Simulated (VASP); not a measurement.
# MnO: an input that fails (relaxed cell and band gap)

MnO, Fm-3m (no. 225), 2 atoms in the cell.

INCAR:
```
SYSTEM = MnO
PREC = Accurate
ENCUT = 600
EDIFF = 1E-7
ISMEAR = 0
SIGMA = 0.02
LREAL = .FALSE.
LASPH = .TRUE.
GGA_COMPAT = .FALSE.
ALGO = Normal
NELM = 80
ISIF = 3
LWAVE = .FALSE.
LCHARG = .FALSE.
ISPIN = 2
MAGMOM = 4 0
LORBIT = 11
LMAXMIX = 4
GGA = LIBXC
LIBXC1 = GGA_X_PBEE
LIBXC2 = GGA_C_PBE
IBRION = 2
EDIFFG = -0.005
NSW = 20
KPAR = 2
```

KPOINTS:
```
k-points
0
Gamma
  8 8 8
```

POSCAR:
```
MnO
1.0
    0.0000000000      2.2239077028      2.2239077028
    2.2239077028      0.0000000000      2.2239077028
    2.2239077028      2.2239077028      0.0000000000
Mn O
1 1
Direct
    0.0000000000      0.0000000000      0.0000000000
    0.5000000000      0.5000000000      0.5000000000
```

Commands:
```
cat potpaw_PBE.64/Mn_pv/POTCAR potpaw_PBE.64/O/POTCAR > POTCAR
mpirun -np 2 vasp_std > vasp.out
```

VASP stops with:
```
One of the selected functionals for Libxc does not exist. Either you mistyped the name or your installed version of Libxc is not recent enough to include this functional. ---->  I REFUSE TO CONTINUE WITH THIS SICK JOB ... BYE!!! <----
```

Cause: misspelt functional name under LIBXC1.

The VASP run behind this (2 atoms in its input) lasted 2.6 s of wall time on 2 MPI ranks of AMD EPYC 7R43 (Zen 3). The host was shared with other jobs.
